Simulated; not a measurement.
input.yaml

```yaml
crystal:
  lattice:
    - [-2.4165888267, 2.0743459216, 1.2774675091]
    - [2.0743459216, -2.4165888267, 1.2774675091]
    - [2.7721615848, 2.7721615848, -1.9042860165]
  atoms:
    - { symbol: Ir, position: [0.9780084481, 0.0219915519, 0.0] }
    - { symbol: Ir, position: [0.7719915519, 0.2280084481, 0.5] }
hamiltonian:
  xc: lda
  pseudopotentials:
    kind: paw
    paw:
      Ir: "pseudopotentials/Ir.paw"
basis:
  ecutwfc: 420
  fft_grid_basis: typed
kpoints:
  mp_grid: { grid: [17, 17, 10], shift: [0, 0, 0] }
magnetization:
  spin_polarized: false
scf:
  occupations: { method: fermi_dirac, width: 0.1 }
  lower_state_search: "off"
output:
  stress: true
```

Terminal output

```
Warning: the record states the generating functional pbe (its physics header spells it `PBE`), which answers neither for hamiltonian.xc's functional nor for the lda family's — results may be inconsistent (PPs are generated against a specific XC)
Engine: dft, aarch64-unknown-linux-gnu
Pseudopotentials: kind: paw
Pseudopotential: Ir, paw, valence charge 17, recommended cutoff 420 eV (normal) 
Functional definition: SPW92
  exchange = slater_x
  correlation = pw_c
Crystal: 2 atoms, lattice volume = 28.881 Å³
Basis set: ecut = 420 eV, 565 PW (Γ)
Bands: 21, of which v1, the nominal top of the filled ones, is band 17 counted from 1 (16 counted from 0)
Symmetry: 4 space group operations
Space group: C2/c (ITA 15), of the structure as read, at distance tolerance 3.1e-5 Å
k-points: 774 of 2890
Non-local potential: Ir, projectors of the file, l = 0: 3, l = 1: 2, l = 2: 2, l = 3: 1
PAW form: soft (Blöchl's): semilocal exchange-correlation on the pseudo side does not see the compensation charge
PAW frozen core: Ir, regenerated for the run's functional, and the local potential with it (the file was generated under x = pbe(κ = 0.804, μ = 0.2195149727645171), c = pbe(β = 0.06672455060314922))
PAW one-centre angular grid: Ir, 590 points (default); XC on 64 Gauss nodes
Initial density: superposition of atomic densities (neutral atoms: chi_scale 0, normalization atom), corrected by the library's trained network
Initial wavefunctions: pseudopotential atomic-orbital guess
Functional: x = slater, c = lda
SCF iter   1: F=—  HF=-23325.791656 eV  |F-HF|=—  |Δ(HF+E_count)|=         —  Δρ=1.32e-2  dr2=1.37e-2  ethr=1.77e-3  ⟨swp⟩=4.5  Hψ=62862  notcnv=0
SCF iter   2: F=—  HF=-23325.790927 eV  |F-HF|=—  |Δ(HF+E_count)|=   7.29e-4  Δρ=7.32e-3  dr2=4.33e-3  ethr=4.04e-5  ⟨swp⟩=1.8  Hψ=25985  notcnv=0
SCF iter   3: F=—  HF=-23325.790323 eV  |F-HF|=—  |Δ(HF+E_count)|=   6.04e-4  Δρ=5.50e-4  dr2=4.12e-5  ethr=1.27e-5  ⟨swp⟩=1.0  Hψ=16483  notcnv=0
SCF iter   4: F=—  HF=-23325.790317 eV  |F-HF|=—  |Δ(HF+E_count)|=   6.24e-6  Δρ=8.91e-5  dr2=1.20e-6  ethr=1.21e-7  ⟨swp⟩=2.0  Hψ=23717  notcnv=0
iter 5 did not close the SCF: its close was put off for the readings that it lacked (scf_convergence_deferred on its scf_iter line)
SCF iter   5: F=-23325.790317 eV  HF=-23325.790317 eV  |F-HF|=2.07e-9  |Δ(HF+E_count)|=   3.80e-8  Δρ=1.67e-5  dr2=4.18e-8  ethr=3.52e-9  ⟨swp⟩=1.9  Hψ=22114  notcnv=0
SCF iter   6: F=-23325.790317 eV  HF=-23325.790317 eV  |F-HF|=4.04e-10  |Δ(HF+E_count)|=   2.72e-9  Δρ=2.93e-6  dr2=1.84e-9  ethr=1.23e-10  ⟨swp⟩=2.2  Hψ=51160  notcnv=0
SCF 1 converged in 6 iterations: F = -23325.790317 eV  dr2 = 1.84e-9
SCF converged after 6 iterations
Free energy (F): -23325.790317 eV
Harris-Foulkes:  -23325.790317 eV  (|F-HF|=4.04e-10)
Internal energy: -23325.731274 eV  (E = F + TS)
E sigma→0 (E₀):  -23325.760796 eV
Entropy (-TS):   -0.059043 eV (-29.521 meV/atom)
Fermi energy:    24.478572 eV
--- Per-component energies (eV) ---
  E_band       = -198.915501
  E_kinetic    = 1252.010091
  E_local      = -2308.077369  (includes V_loc(G=0)·N_el)
  E_nonlocal   = 161.852479
  E_hartree    = 887.387139
  E_xc         = -534.157369
  E_vxc        = -601.474235  (∫ρ·V_xc dr)
  E_paw        = -17907.652219  (= ΣΔE_a)
  E_vpaw       = -477.999942  (= ΣTr[D̂ρ^β])
  E_aug_tail   = 0.000115  (compensation charges beyond the density's cutoff)
  E_ewald      = -4877.917344
  E_core_change = 0.823204  (= ΣΔE_core)
  E_smearing   = -0.059043  (= −TS)
  E_closure    = 0.000000  (closes the sum)
  Σ components = -23325.790317   (vs F -23325.790317, Δ=0.00e0)
--- Stress (GPa, compression-positive) ---
       15.265149       1.404355       0.070041
        1.404355      15.265149       0.070041
        0.070041       0.070041      16.031583
  P = ⅓ Tr σ = 15.5206 GPa (155.206 kbar)
```

The run behind this (2 atoms in its input) took 8.5 s (wall time) on 2 threads of Arm Neoverse V2. The host was shared with other jobs. The program was a development build.
